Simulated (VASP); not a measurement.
Runs of VASP 6.6.1 on TmN. The structure is cubic, space group Fm-3m (No. 225). The conventional cell has a = 4.809 Å, b = 4.809 Å, c = 4.809 Å, α = 90.00°, β = 90.00°, γ = 90.00°. Tm (site symmetry m-3m) has 6 N at 2.40 Å as nearest neighbours. N (site symmetry m-3m) has 6 Tm at 2.40 Å as nearest neighbours. The cell comes from a database or a generator and needn't be the stable form of this composition.

```csv
spin,U,fixed moment (μB),gap on the mesh (eV),pressure (GPa),moment (μB)
"collinear, ferromagnetic start",Tm f U = 2 eV,0,-,-9.5,0.00
"collinear, ferromagnetic start",Tm f U = 2 eV,-,none,(a),1.83
"collinear, random start",Tm f U = 2 eV,-,none,-7.6,1.83
"collinear, ferromagnetic start",Tm f U = 5 eV,2,-,-9.4,2.00
```

Alike in all rows: task single point; level LDA+U; potentials or basis VASP PAW PBE potentials, release 64 (Tm, N); cell as given; k mesh 7 × 7 × 7; cutoff (eV) 520; smearing gaussian 0.05 eV.

Q: Fill in the values left out.

A: (a) -7.9.

Caveats: the magnetic or orbital state may not be the lowest; the PAW data sets were made with another functional, which shifts forces and pressure a little; spin-orbit coupling is left out, which moves the levels of the heavy elements; the total moment is fixed, so each spin has its own Fermi level (some runs); the moment is held away from its start (some runs).

A k mesh can miss the band edges, and the runs leave out spin-orbit coupling on Tm.

A gap of «none» marks a metal or a gap under the smearing width.

Cost: 4 timed runs behind this (LDA+U single point; inputs of 2 atoms) took 34 to 84 s of wall time each, on one MPI rank of Intel Xeon 6975P-C (Granite Rapids). Launch command: `mpirun -np 1 vasp_std > vasp.out`. The hosts were shared with other jobs, which can slow a run.
